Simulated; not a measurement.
# 4 guesses for HfB₃N and where they end

All numbers below come from DFT PBE, scalar-relativistic, plane waves, PAW. All cells share a 420 eV cutoff and Γ-centred k meshes spaced at most about 0.3 Å⁻¹ (about 0.25 or finer for metals, 2π included). No spin polarisation in the final relaxations.

Each guess was relaxed in cell and atoms at zero pressure, within the symmetry of its start. All energies are static (0 K, no zero-point motion). Coordination counts B or N atoms around Hf (for each partner element, those within 1.25 times its shortest distance or 1.15 times the sum of covalent radii, where it is the nearest in units of that sum or under 1.3; a plus sign parts groups by distance over the sum of covalent radii).

```json
{"guess": "1", "made from": "random cell", "start group": "P6/mmm", "V start (Å³/atom)": "12.6", "end group": "P6/mmm", "V end (Å³/atom)": "10.1", "coordination at the end": "Hf 2+12", "gap on mesh (eV)": "0", "E over the lowest end (meV/atom)": "1202"}
{"guess": "2", "made from": "Ti3AlC type", "start group": "Pm-3m", "V start (Å³/atom)": "10.8", "end group": "?", "V end (Å³/atom)": "?", "coordination at the end": "?", "gap on mesh (eV)": "?", "E over the lowest end (meV/atom)": "?"}
{"guess": "3", "made from": "random cell", "start group": "P4/mmm", "V start (Å³/atom)": "10.8", "end group": "P4/mmm", "V end (Å³/atom)": "11.1", "coordination at the end": "Hf 10", "gap on mesh (eV)": "0", "E over the lowest end (meV/atom)": "531"}
{"guess": "4", "made from": "NaNO3 type", "start group": "R32", "V start (Å³/atom)": "11.4", "end group": "R32", "V end (Å³/atom)": "10.0", "coordination at the end": "Hf 14", "gap on mesh (eV)": "0", "E over the lowest end (meV/atom)": "0"}
```

Guess 2 as it starts:

```
Hf B N
1.0
     3.78051    0.00000    0.00000
     0.00000    3.78051    0.00000
     0.00000    0.00000    3.78051
Hf B N
1 3 1
Cartesian
  0.0000 0.0000 0.0000
  1.8903 1.8903 0.0000
  1.8903 0.0000 1.8903
  0.0000 1.8903 1.8903
  1.8903 1.8903 1.8903
```

**Question.** Predict the end of this guess and its energy over the lowest end.

**Answer.** It ends in the antiperovskite type, space group Pm-3m (No. 221), with a = 3.615 Å, 9.4 Å³/atom and no gap. It lies 1.46 eV/atom over the lowest end, above guess 1 and so the highest of the set. Counting B or N atoms around Hf, this end has Hf 12+8 and the lowest (guess 4) has Hf 14. The lowest (guess 4) holds B–B chains (shortest 1.77 Å); in this end the shortest B–B distance is 2.56 Å.

```
Hf B N
1.0
     3.61493    0.00000    0.00000
     0.00000    3.61493    0.00000
     0.00000    0.00000    3.61493
Hf B N
1 3 1
Direct
  0.00000 0.00000 0.00000
  0.50000 0.50000 0.00000
  0.50000 0.00000 0.50000
  0.00000 0.50000 0.50000
  0.50000 0.50000 0.50000
```

Energies over the elements count from the elements' standard structures at the same level (N₂ as a molecule), with no fitted energy shifts.

**Question.** Is the lowest end bound against the elements?

**Answer.** Yes: its formation energy is −0.19 eV/atom. It lies below the elements, which doesn't yet make it stable against other compounds or structures.

Spin–orbit coupling, which can matter for Hf, is left out. Cells relaxed within their symmetry can be saddle points. A lower structure may well exist outside this small set. Some structure types and database cells were kept out of the candidates from the start, so a known form may be missing.

Timing: 4 of the runs behind this (PBE cell relaxation; inputs of 5 atoms) needed 25 s to 3.1 min of wall time each, on one thread of Arm Neoverse N1. Launch command: `dft run input.yaml --threads 1 --pin off --max-ram 2560MiB --backend cpu --events-out ev --progress --plain --runs-dir out`. The hosts were shared, and the program was a development build.
